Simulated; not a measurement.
Method: DFT PBE, scalar-relativistic, plane waves, PAW. Settings: cutoff 420 eV, Γ-centred meshes spaced at most about 0.3 Å⁻¹, and about 0.25 Å⁻¹ or finer for metals (2π included), Gaussian smearing. No spin polarisation.

Temperature and zero-point effects are left out.

Two forms of Sc4SiS2 were relaxed alike.

A.

```yaml
crystal:
  lattice:
    - [3.54194, 0.00000, 0.00000]
    - [-1.77097, 3.06741, 0.00000]
    - [0.00000, 0.00000, 12.80498]
  atoms:
    - { symbol: Sc, position: [0.33333, 0.66667, 0.39889] }
    - { symbol: Sc, position: [0.33333, 0.66667, 0.13579] }
    - { symbol: Sc, position: [0.66667, 0.33333, 0.60111] }
    - { symbol: Sc, position: [0.66667, 0.33333, 0.86421] }
    - { symbol: Si, position: [0.00000, 0.00000, 0.00000] }
    - { symbol: S, position: [0.66667, 0.33333, 0.26613] }
    - { symbol: S, position: [0.33333, 0.66667, 0.73387] }
```

B.

```yaml
crystal:
  lattice:
    - [1.80515, 1.04221, 12.27223]
    - [-1.80515, 1.04221, 12.27223]
    - [0.00000, -2.08441, 12.27223]
  atoms:
    - { symbol: Sc, position: [0.86871, 0.86871, 0.86871] }
    - { symbol: Sc, position: [0.62042, 0.62042, 0.62042] }
    - { symbol: Sc, position: [0.13129, 0.13129, 0.13129] }
    - { symbol: Sc, position: [0.37958, 0.37958, 0.37958] }
    - { symbol: Si, position: [0.00000, 0.00000, 0.00000] }
    - { symbol: S, position: [0.24424, 0.24424, 0.24424] }
    - { symbol: S, position: [0.75577, 0.75577, 0.75577] }
```

Question: Which would you expect to be lower, and how large is the difference?

Answer: B is lower, by 45 meV/atom. A has space group P-3m1 (No. 164), 19.9 Å³/atom and no gap on its mesh; B has space group R-3m (No. 166), 19.8 Å³/atom and no gap. In A, Sc on its first site has 3 S at 2.66 Å; Si is surrounded by 6 Sc at 2.68 Å; S is surrounded by 6 Sc at 2.64–2.66 Å; 1 more site not described. In B, Sc on its first site is surrounded by 3 S at 2.60 Å; around Si lie 6 Sc at 2.69 Å; S is surrounded by 6 Sc at 2.60–2.61 Å; 1 more site not described. Both come from invented guesses. The lowest form computed isn't among them: it has space group Cmmm (No. 65), 20.3 Å³/atom and lies 54 meV/atom below the best shown.

Cells relaxed within their symmetry can be saddle points. Some candidate types were left out of the draw beforehand, so a known form may be missing.
